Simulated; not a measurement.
# H-SiSi-Cl chair bilayer (AA) in a perpendicular field

What dipole does a perpendicular field induce in the H-SiSi-Cl chair bilayer (AA), and does the gap follow? A positive field points along +c.

Program: an electronic-structure code. Level of theory: plane-wave DFT, r2SCAN-D4, built-in PAW. Results are calculated unless marked as measured.

**1. Starting point**

The cell holds 8 atoms: 2 Cl, 4 Si and 2 H. Its edges and angles: a = 3.663 Å, b = 3.663 Å, c = 53.580 Å, α = 90.0°, β = 90.0°, γ = 120.0°. Regions: layer 1: H-SiSi-Cl chair, 4 atoms (1 Cl, 2 Si and 1 H); layer 2: H-SiSi-Cl chair, 4 atoms (1 Cl, 2 Si and 1 H). Vacuum lies along c.

**2. Relaxation**

The starting cell is a guess, so the in-plane lattice and the atoms are relaxed first, with the slab cut off from its images along the normal.

input.yaml reads:

```yaml
crystal:
  lattice:
    - [3.663, 0.0, 0.0]
    - [-1.8315, 3.1722510541, 0.0]
    - [0.0, 0.0, 53.5799999988]
  atoms:
    - { symbol: Cl, position: [0.6666666667, 0.3333333333, 0.3947368421] }
    - { symbol: Si, position: [0.6666666667, 0.3333333333, 0.4344904815] }
    - { symbol: Si, position: [0.3333333333, 0.6666666667, 0.4483016051] }
    - { symbol: H, position: [0.3333333333, 0.6666666667, 0.4748040313] }
    - { symbol: Cl, position: [0.6666666667, 0.3333333333, 0.5251959687] }
    - { symbol: Si, position: [0.6666666667, 0.3333333333, 0.5649496081] }
    - { symbol: Si, position: [0.3333333333, 0.6666666667, 0.5787607316] }
    - { symbol: H, position: [0.3333333333, 0.6666666667, 0.6052631579] }
  periodic: [true, true, false]
kpoints:
  mp_grid: { grid: [12, 12, 1] }
hamiltonian:
  xc: r2scan
  dispersion: d4
scf:
  occupations: { method: fermi_dirac, width: 0.05 }
  convergence: { dr2_threshold: 1.0e-09 }
relax:
  f_tol: 0.004
  max_steps: 90
  cell: {}
output:
  write_potential: true
  write_density: true
  volumetric_format: npy
```

Run with:

```bash
> dft run input.yaml --threads 4 --pin off --max-ram 6144MiB --backend cpu --events-out ev --progress --plain --runs-dir out
```

Numbers of over 12 decimals in the logs are rounded to 6 here.

Output:

```text
Warning: relax.cell: scf.convergence.dr2_threshold = 1e-9 eV is looser than the 1.76663463165e-10 eV advised for a relaxation that steers and ends on the stress (1e-10 eV for each atom of the cell: 8, times the square of relax.cell.stress_2d_tol = 0.05 N/m over 21.3 Å (the atoms' height at the walk's start and 5 Å past either face), 2.350e-2 GPa, over a crystal's default 0.05). What an SCF threshold leaves in a stress goes as its square root, and in the free energy as the threshold itself, and one threshold admits the most on a small cell: [figures from the program's tests cut] Set scf.convergence.dr2_threshold to 1.76663463165e-10 eV or tighter. [rest of the remark cut]
Engine: dft, aarch64-unknown-linux-gnu
Pseudopotentials: kind: paw
Pseudopotential: Cl, paw, valence charge 7, recommended cutoff 500 eV (meta_gga), Cl.paw
Pseudopotential: Si, paw, valence charge 4, recommended cutoff 500 eV (meta_gga), Si.paw
Pseudopotential: H, paw, valence charge 1, recommended cutoff 500 eV (meta_gga), H.paw
Functional definition: r2SCAN
  parameter k0 = 0.174
  parameter k1 = 0.065
  parameter a1 = 4.9479
  exchange = r2scan_x(k0 = k0, k1 = k1, a1 = a1)
  correlation = r2scan_c
Crystal: 8 atoms, lattice volume = 622.597 Å³
Basis set: ecut = 500 eV, 15939 PW (Γ), exchange–correlation on 108×108×1600 points (64 copies of the dense FFT grid, shifted against one another)
Bands: 24, of which v1, the nominal top of the filled ones, is band 16 counted from 1 (15 counted from 0)
Symmetry: 6 space group operations
Space group: P3m1 (ITA 156), of the structure as read, at distance tolerance 8.5e-5 Å
k-points: 19 of 144 (time reversal used)
Non-local potential: Cl, projectors of the file, l = 0: 2, l = 1: 2, l = 2: 2
Non-local potential: Si, projectors of the file, l = 0: 2, l = 1: 2, l = 2: 2
Non-local potential: H, projectors of the file, l = 0: 2, l = 1: 1
PAW form: soft (Blöchl's): semilocal exchange-correlation on the pseudo side does not see the compensation charge
PAW frozen core: Cl, regenerated for the run's functional (the file was generated under x = pbe(κ = 0.804, μ = 0.219515), c = pbe(β = 0.066725))
PAW frozen core: Si, regenerated for the run's functional (the file was generated under x = pbe(κ = 0.804, μ = 0.219515), c = pbe(β = 0.066725))
PAW one-centre angular grid: Cl, 302 points (default); XC on 160 Gauss nodes
PAW one-centre angular grid: Si, 302 points (default); XC on 160 Gauss nodes
PAW one-centre angular grid: H, 302 points (default); XC on 160 Gauss nodes
Initial density: superposition of atomic densities (neutral atoms: chi_scale 0, normalization atom), corrected by the library's trained network
Initial wavefunctions: pseudopotential atomic-orbital guess
Functional: x = r2scan, c = r2scan; τ floored in thin density (d = 2e-4 eV/Å³)
SCF iter   1: F=—  HF=-4757.917726 eV  |F-HF|=—  |Δ(HF+E_count)|=         —  Δρ=2.65e-3  dr2=6.99e-2  dr2_τ=7.42e-2  ethr=1.77e-3  ⟨swp⟩=13.8  Hψ=4237  notcnv=0  defer=12
preconditioner: auto → Resta (q_TF=auto, 1.664 Å⁻¹)  ε∞=1.8  [insulator: Δε(μ)=0.907 eV  Ē_g=8.931 eV  σ=0.050 eV  W_gap=1.00  n_scr=28 (ndim 8)  ℏωp=7.9 eV  f_vac=0.731  D(μ)=0.00/eV (n_scr^D=0)  ε∞_Penn≈1.8  vacuum switching on, ρ_ref=5.8e-3 e/Å³]
SCF iter   2: F=—  HF=-4757.922880 eV  |F-HF|=—  |Δ(HF+E_count)|=   5.15e-3  Δρ=1.43e-3  dr2=2.08e-2  dr2_τ=3.34e-4  ethr=2.19e-4  ⟨swp⟩=5.2  Hψ=1305  notcnv=0  defer=40
SCF iter   3: F=—  HF=-4757.921857 eV  |F-HF|=—  |Δ(HF+E_count)|=   1.02e-3  Δρ=8.42e-4  dr2=8.66e-3  dr2_τ=1.18e-4  ethr=6.50e-5  ⟨swp⟩=3.4  Hψ=923  notcnv=0  defer=41
SCF iter   4: F=—  HF=-4757.921464 eV  |F-HF|=—  |Δ(HF+E_count)|=   3.93e-4  Δρ=2.59e-4  dr2=6.43e-4  dr2_τ=4.68e-5  ethr=2.71e-5  ⟨swp⟩=3.5  Hψ=997  notcnv=0  defer=39
SCF iter   5: F=—  HF=-4757.921509 eV  |F-HF|=—  |Δ(HF+E_count)|=   4.46e-5  Δρ=8.34e-5  dr2=7.47e-5  dr2_τ=2.18e-6  ethr=2.01e-6  ⟨swp⟩=3.4  Hψ=931  notcnv=0  defer=39
SCF iter   6: F=—  HF=-4757.921538 eV  |F-HF|=—  |Δ(HF+E_count)|=   2.96e-5  Δρ=3.34e-5  dr2=2.47e-5  dr2_τ=4.67e-7  ethr=2.33e-7  ⟨swp⟩=2.3  Hψ=751  notcnv=0  defer=39
SCF iter   7: F=—  HF=-4757.921540 eV  |F-HF|=—  |Δ(HF+E_count)|=   1.89e-6  Δρ=1.46e-5  dr2=3.71e-6  dr2_τ=8.58e-8  ethr=7.73e-8  ⟨swp⟩=2.8  Hψ=681  notcnv=0  defer=39
SCF iter   8: F=—  HF=-4757.921541 eV  |F-HF|=—  |Δ(HF+E_count)|=   1.11e-6  Δρ=4.24e-6  dr2=1.52e-7  dr2_τ=3.37e-9  ethr=1.16e-8  ⟨swp⟩=2.9  Hψ=761  notcnv=0  defer=39
SCF iter   9: F=—  HF=-4757.921522 eV  |F-HF|=—  |Δ(HF+E_count)|=   1.99e-5  Δρ=1.77e-6  dr2=1.93e-8  dr2_τ=1.06e-9  ethr=4.74e-10  ⟨swp⟩=3.3  Hψ=952  notcnv=0  defer=40
SCF iter  10: F=—  HF=-4757.921522 eV  |F-HF|=—  |Δ(HF+E_count)|=   3.16e-8  Δρ=4.46e-7  dr2=1.58e-9  dr2_τ=7.54e-11  ethr=6.02e-11  ⟨swp⟩=2.6  Hψ=801  notcnv=0  defer=40
SCF iter  11: F=-4757.921522 eV  HF=-4757.921522 eV  |F-HF|=3.99e-10  |Δ(HF+E_count)|=   3.05e-9  Δρ=9.03e-8  dr2=6.14e-11  dr2_τ=2.91e-12  ethr=3.13e-12  ⟨swp⟩=11.1  Hψ=3354  notcnv=0
SCF 1 converged in 11 iterations: F = -4757.921522 eV  dr2 = 6.14e-11
  greatest PAW one-centre occupation: 0.933 electrons in one spin orbital (limit 2), on the Cl atom at site 4 (counted from 0), in its partial waves of l = 0
relax step   1: F+E_penalty+E_count = -4757.92152157 eV  Δ(F+E_penalty+E_count) = +0.000e0 eV  max|allowed force component| = 1.969e0 eV/Å  Δτ_max = 0.0000 Å  P = +12.853 N/m  Ω = 622.597 Å³  fix = [c, alpha, beta]  reactions: c +0.000 N/m  (11 SCF iters, accepted)
Crystal: 8 atoms, lattice volume = 671.539 Å³
Basis set: ecut = 500 eV, 16845 PW (Γ), exchange–correlation on 108×108×1600 points (64 copies of the dense FFT grid, shifted against one another)
Initial density: handed on by an earlier stage of this run
Initial wavefunctions: those handed on with the density
iter 1 solved again at ethr=1.20e-3 eV; its pass at ethr=3.10e-3 eV (dr2=3.85e-1 eV) is discarded
SCF iter   1: F=—  HF=-4758.185589 eV  |F-HF|=—  |Δ(HF+E_count)|=         —  Δρ=8.35e-3  dr2=3.93e-1  dr2_τ=4.20e-1  ethr=1.20e-3  ⟨swp⟩=2.1  Hψ=3831  notcnv=0
preconditioner: auto → Resta (q_TF=auto, 1.643 Å⁻¹)  ε∞=1.7  [insulator: Δε(μ)=0.442 eV  Ē_g=8.837 eV  σ=0.050 eV  W_gap=0.97  n_scr=28 (ndim 8)  ℏωp=7.6 eV  f_vac=0.746  D(μ)=0.02/eV (n_scr^D=0)  ε∞_Penn≈1.7  vacuum switching on, ρ_ref=5.7e-3 e/Å³]
SCF iter   2: F=—  HF=-4758.523190 eV  |F-HF|=—  |Δ(HF+E_count)|=   3.38e-1  Δρ=3.71e-3  dr2=1.03e-1  dr2_τ=2.03e-3  ethr=1.20e-3  ⟨swp⟩=4.5  Hψ=1256  notcnv=0  defer=2
[...]
Basis set: ecut = 500 eV, 17541 PW (Γ), exchange–correlation on 120×120×1600 points (64 copies of the dense FFT grid, shifted against one another)
Initial wavefunctions: pseudopotential atomic-orbital guess (no wavefunctions were taken with the density)
iter 1 solved again at ethr=1.04e-6 eV; its pass at ethr=3.10e-3 eV (dr2=3.32e-4 eV) is discarded
SCF iter   1: F=—  HF=-4758.607914 eV  |F-HF|=—  |Δ(HF+E_count)|=         —  Δρ=6.97e-5  dr2=2.56e-6  dr2_τ=5.53e-6  ethr=1.04e-6  ⟨swp⟩=4.8  Hψ=5896  notcnv=0
preconditioner: auto → Resta (q_TF=auto, 1.633 Å⁻¹)  ε∞=1.7  [insulator: Δε(μ)=0.903 eV  Ē_g=8.910 eV  σ=0.050 eV  W_gap=1.00  n_scr=26 (ndim 8)  ℏωp=7.5 eV  f_vac=0.744  D(μ)=0.00/eV (n_scr^D=0)  ε∞_Penn≈1.7  vacuum switching on, ρ_ref=5.8e-3 e/Å³]
SCF iter   2: F=—  HF=-4758.607977 eV  |F-HF|=—  |Δ(HF+E_count)|=   6.28e-5  Δρ=3.58e-5  dr2=1.59e-6  dr2_τ=3.51e-6  ethr=8.00e-9  ⟨swp⟩=4.4  Hψ=1491  notcnv=0
SCF iter   3: F=—  HF=-4758.608230 eV  |F-HF|=—  |Δ(HF+E_count)|=   2.53e-4  Δρ=1.63e-5  dr2=8.28e-7  dr2_τ=5.78e-7  ethr=4.98e-9  ⟨swp⟩=3.2  Hψ=1065  notcnv=0
SCF iter   4: F=—  HF=-4758.608333 eV  |F-HF|=—  |Δ(HF+E_count)|=   1.03e-4  Δρ=2.61e-6  dr2=7.51e-8  dr2_τ=9.58e-9  ethr=2.59e-9  ⟨swp⟩=3.3  Hψ=1134  notcnv=0
SCF iter   5: F=—  HF=-4758.608337 eV  |F-HF|=—  |Δ(HF+E_count)|=   3.97e-6  Δρ=8.60e-7  dr2=2.23e-8  dr2_τ=3.96e-10  ethr=2.35e-10  ⟨swp⟩=2.9  Hψ=1029  notcnv=0  defer=4
SCF iter   6: F=—  HF=-4758.608337 eV  |F-HF|=—  |Δ(HF+E_count)|=   1.24e-7  Δρ=2.42e-7  dr2=1.66e-9  dr2_τ=5.02e-11  ethr=6.96e-11  ⟨swp⟩=2.6  Hψ=766  notcnv=0  defer=4
iter 7 met the thresholds in force, and the SCF goes on: an eigenvalue changes by 3.14 meV, over its tolerance of 1.10 meV (output.eigenvalues, Limitations)
SCF iter   7: F=-4758.608337 eV  HF=-4758.608337 eV  |F-HF|=2.72e-10  |Δ(HF+E_count)|=   7.57e-9  Δρ=8.71e-8  dr2=2.75e-10  dr2_τ=3.54e-12  ethr=3.13e-12  ⟨swp⟩=17.4  Hψ=4107  notcnv=0
iter 8 met the thresholds in force, and the SCF goes on: an eigenvalue changes by 3.64 meV, over its tolerance of 1.08 meV (output.eigenvalues, Limitations)
SCF iter   8: F=-4758.608337 eV  HF=-4758.608337 eV  |F-HF|=2.92e-10  |Δ(HF+E_count)|=  3.91e-11  Δρ=5.12e-8  dr2=1.13e-10  dr2_τ=2.02e-12  ethr=1.00e-12  ⟨swp⟩=6.6  Hψ=2608  notcnv=0
Mixer restart at iter 8: flushing history
SCF iter   9: F=-4758.608337 eV  HF=-4758.608337 eV  |F-HF|=1.33e-9  |Δ(HF+E_count)|=  7.27e-10  Δρ=1.55e-7  dr2=1.40e-9  dr2_τ=9.83e-12  ethr=1.00e-12  ⟨swp⟩=2.5  Hψ=729  notcnv=0  κ⁻¹=1.0e0(r=1)
SCF iter  10: F=-4758.608337 eV  HF=-4758.608337 eV  |F-HF|=3.46e-11  |Δ(HF+E_count)|=  2.90e-10  Δρ=1.62e-8  dr2=7.37e-12  dr2_τ=7.89e-14  ethr=1.00e-12  ⟨swp⟩=8.2  Hψ=2893  notcnv=0
SCF 7 converged in 10 iterations: F = -4758.608337 eV  dr2 = 7.37e-12
relax step   7: F+E_penalty+E_count = -4758.60833697 eV  Δ(F+E_penalty+E_count) = -1.798e-3 eV  max|allowed force component| = 7.102e-4 eV/Å  Δτ_max = 0.0000 Å  P = +0.012 N/m  Ω = 695.327 Å³  fix = [c, alpha, beta]  reactions: c +0.000 N/m  stress off target by 1.17e-2 N/m on what of the cell is left free  SCF on the basis re-selected at this cell (its energy is not comparable with the rows above)  (10 SCF iters)
basis re-selected at this cell: Δ(F+E_penalty+E_count) = -1.798e-3 eV, ΔP = +0.009 N/m vs the last step (what re-selecting the basis moved, of the pressure what is left beyond the Pulay correction that the steps carried, after the strain that the cell walked since its last selection, with what the two solves' SCF thresholds leave and, on support functions, any second-order correction that the steps lacked; it is no measure of the basis error at this ecutwfc). The dense FFT grid was sized anew with the basis: this SCF ran on 30×30×400 points, the steps before it on 27×27×400, so part of this shift can come from that change (see relax.cell in the input reference). [rest of the remark cut]
WARN: The output density's exchange-correlation potential varies sharply where the density is thin. Do not read a vacuum level from v_tot or v_xc, or from such a field of the output density. On a cell that repeats whose density bears no net charge and no dipole along the vacuum's axis use v_es (v_loc + v_h of the components); under efield.dipole_correction with no amplitude use v_es + v_field, which holds any externa [...]
SCF converged after 10 iterations
an eigenvalue changed by more than its tolerance at an iteration that met the thresholds in force, so the SCF went on 2 times, its first undamped step at iteration 8: the last check found none over its tolerance
Free energy (F): -4758.608337 eV
Harris-Foulkes:  -4758.608337 eV  (|F-HF|=3.46e-11)
Internal energy: -4758.608330 eV  (E = F + TS)
E sigma→0 (E₀):  -4758.608334 eV
Entropy (-TS):   -0.000007 eV (-0.001 meV/atom)
Fermi energy:    -4.561927 eV
--- Per-component energies (eV) ---
  E_band       = -368.156153
  E_kinetic    = 510.687197
  E_local      = -66993.144599  (includes V_loc(G=0)·N_el)
  E_nonlocal   = 159.442408
  E_hartree    = 33212.912155
  E_xc         = -431.265984
  E_vxc        = -493.218872  (∫ρ·V_xc dr)
  E_paw        = -3412.038840  (= ΣΔE_a)
  E_vpaw       = -1.833865  (= ΣTr[D̂ρ^β])
  E_aug_tail   = -0.000789  (compensation charges beyond the density's cutoff)
  E_vtau       = 24.087885  (kinetic-family band-sum trace: ∫τ·v_τ [+ j·A + Jᵃ·Aᵃ] dr)
  E_ewald      = 32195.834930
  E_disp       = -0.456262  (pairwise vdW)
  E_core_change = -0.578546  (= ΣΔE_core)
  E_smearing   = -0.000007  (= −TS)
  E_closure    = -0.000000  (closes the sum)
  Σ components = -4758.608337   (vs F -4758.608337, Δ=0.00e0)
--- Forces (eV/Å), atoms counted from 1 ---
  atom   1  Cl     0.00000000    -0.00000000    -0.00038935
  atom   2  Si    -0.00000000     0.00000000     0.00060685
  atom   3  Si     0.00000000    -0.00000000     0.00037828
  atom   4  H      0.00000000    -0.00000000    -0.00065606
  atom   5  Cl    -0.00000000     0.00000000    -0.00036587
  atom   6  Si     0.00000000     0.00000000     0.00070701
  atom   7  Si     0.00000000    -0.00000000     0.00021899
  atom   8  H      0.00000000    -0.00000000    -0.00052563
  max |Σ_I F_I| component: 2.58e-5 eV/Å
--- 2D stress c σ (N/m, compression-positive) ---
        0.011733      -0.000000       0.000000
       -0.000000       0.011733       0.000000
        0.000000       0.000000       0.000000
  P = ½ c Tr σ = 0.0117 N/m
--- Band table (eV; the first three rows and the last of 19) ---
  k-point 0: bands = [... 12 lower, -6.2240, -6.2240, -4.9892, -4.9892, -4.0677, -2.8557, -2.2360, -2.2360, ... 4 higher]
  k-point 1: bands = [... 12 lower, -6.7690, -6.3603, -5.5352, -5.1252, -3.7047, -2.4898, -2.2960, -1.9345, ... 4 higher]
  k-point 2: bands = [... 12 lower, -7.6555, -6.6637, -6.4252, -5.4277, -3.4719, -2.3147, -2.2527, -1.1607, ... 4 higher]
  k-point 18: bands = [... 12 lower, -8.7479, -8.5730, -7.4973, -7.3453, -2.3443, -1.5333, -0.9885, -0.6100, ... 4 higher]
  the weakly bound empty levels are not read free of the cell's end (no_gap_told)
--- Relaxed structure (6 steps of the walk, 6 accepted, 1 SCFs on fresh bases) ---
  F+E_penalty+E_count = -4758.60833697 eV   max|allowed force component| = 7.102e-4 eV/Å   (the final SCF, on the basis selected at the relaxed cell)
  cell:  # Å, volume = 695.3272 Å³
    - [3.871043, 0, 0]
    - [-1.935521, 3.352421, 0]
    - [0, 0, 53.5799999988]
  atoms:
    - { symbol: Cl, position: [0.666667, 0.333333, 0.399945] }
    - { symbol: Si, position: [0.666667, 0.333333, 0.438409] }
    - { symbol: Si, position: [0.333333, 0.666667, 0.452025] }
    - { symbol: H, position: [0.333333, 0.666667, 0.479893] }
    - { symbol: Cl, position: [0.666667, 0.333333, 0.521420] }
    - { symbol: Si, position: [0.666667, 0.333333, 0.559887] }
    - { symbol: Si, position: [0.333333, 0.666667, 0.573511] }
    - { symbol: H, position: [0.333333, 0.666667, 0.601413] }
```

Run time: 2.9 min. Hardware: 4 threads of Arm Neoverse V1, shared host; peak memory 2.1 GiB.

Relaxation path:

| step | energy less that of the first step (eV) | largest force component (eV/Å) | volume (Å³) |
| --- | --- | --- | --- |
| 1 | 0.0000 | 1.9687 | 622.60 |
| 2 | -0.6053 | 0.5960 | 671.54 |
| 3 | -0.6774 | 0.2140 | 688.27 |
| 4 | -0.6846 | 0.0849 | 695.51 |
| 5 | -0.6850 | 0.0104 | 695.16 |
| 6 | -0.6850 | 0.0008 | 695.33 |
| 7* | -0.6868 | 0.0007 | 695.33 |

Relaxation steps marked * repeat the geometry before them on a plane-wave basis chosen anew for their cell, so energy and pressure can jump there.

The run keeps the 6 symmetry operations that it works with, so distortions that break them were not tested.

| cell as run | before | after | change |
| --- | --- | --- | --- |
| a (Å) | 3.663 | 3.871 | +5.7 % |
| b (Å) | 3.663 | 3.871 | +5.7 % |

The atoms that moved most (Å, along periodic axes as changes of fractional coordinates times the final cell, across vacuum about the mean position):

| atom | dx | dy | dz | length |
| --- | --- | --- | --- | --- |
| Si7 | 0.000 | 0.000 | -0.281 | 0.281 |
| Cl1 | 0.000 | 0.000 | 0.279 | 0.279 |
| H4 | 0.000 | 0.000 | 0.273 | 0.273 |
| Si6 | 0.000 | 0.000 | -0.271 | 0.271 |
| Si2 | 0.000 | 0.000 | 0.210 | 0.210 |
| H8 | 0.000 | 0.000 | -0.206 | 0.206 |
| Cl5 | 0.000 | 0.000 | -0.202 | 0.202 |
| Si3 | 0.000 | 0.000 | 0.199 | 0.199 |

Final coordinates:

```cif
data_structure
_symmetry_space_group_name_H-M 'P 1'
_symmetry_Int_Tables_number 1
_cell_length_a 3.8710
_cell_length_b 3.8710
_cell_length_c 53.5800
_cell_angle_alpha 90.000
_cell_angle_beta 90.000
_cell_angle_gamma 120.000
_cell_volume 695.33
loop_
_atom_site_label
_atom_site_type_symbol
_atom_site_fract_x
_atom_site_fract_y
_atom_site_fract_z
_atom_site_occupancy
Cl1 Cl 0.66667 0.33333 0.39994 1
Si2 Si 0.66667 0.33333 0.43841 1
Si3 Si 0.33333 0.66667 0.45202 1
H4 H 0.33333 0.66667 0.47989 1
Cl5 Cl 0.66667 0.33333 0.52142 1
Si6 Si 0.66667 0.33333 0.55989 1
Si7 Si 0.33333 0.66667 0.57351 1
H8 H 0.33333 0.66667 0.60141 1
```

The lattice constant a goes from 3.663 to 3.871 Å.

(Part 1 of 4 ends here.)

[Logs are printed without paths, hosts, clocks, repeated set-up lines and the standing remarks that a program may print on its own settings, such as how far it seeks lower states.]

[Hosts, paths, dates, database ids (printed as entryN), source tags and the programs' standing remarks are cut or masked in the printed files.]

[Maps of the electrostatic potential energy from the program leave out the sawtooth potential of an applied field or a dipole correction, so their vacuum need not be flat; planar profiles and work functions include it.]
